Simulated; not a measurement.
System: AuIO (dumbbells prototype, strained and with displaced atoms), 3 atoms in the cell.

These are results of a development build, PBE, all-electron LAPW, point nucleus, not measurements.

k-mesh 2×2×2 shifted by (0.5, 0.5, 0.5) steps; Fermi–Dirac smearing of 0.15 eV; no spin polarisation; no spin–orbit coupling.

```yaml
crystal:
  lattice:
    - [-3.23647, 0.14237, 3.31590]
    - [-0.04557, 3.39330, 3.41270]
    - [-3.41892, 3.47895, -0.04008]
  atoms:
    - { symbol: I, position: [0.02653, 0.92835, 0.32441] }
    - { symbol: Au, position: [0.44367, 0.35189, 0.74637] }
    - { symbol: O, position: [0.57811, 0.49263, 0.89259] }
```
Lattice in Å, positions in fractions of it.

Is the cell under compression or tension, and by how much?

The pressure is 15.01 GPa, so at these settings the cell is compressed and would expand.

Which atom feels the largest force? Give all forces.

O3, 11.262 eV/Å.

```tsv
atom	Fx (eV/Å)	Fy (eV/Å)	Fz (eV/Å)
I1	0.267	-0.195	-0.382
Au2	6.183	-6.687	-5.773
O3	-6.449	6.882	6.155
```

The k-mesh is coarse, so these values belong to this mesh and can lie far from the converged ones. The elements were drawn onto a prototype; most such cells aren't known phases. Spin polarisation is left out, and a magnetic state may lie lower.
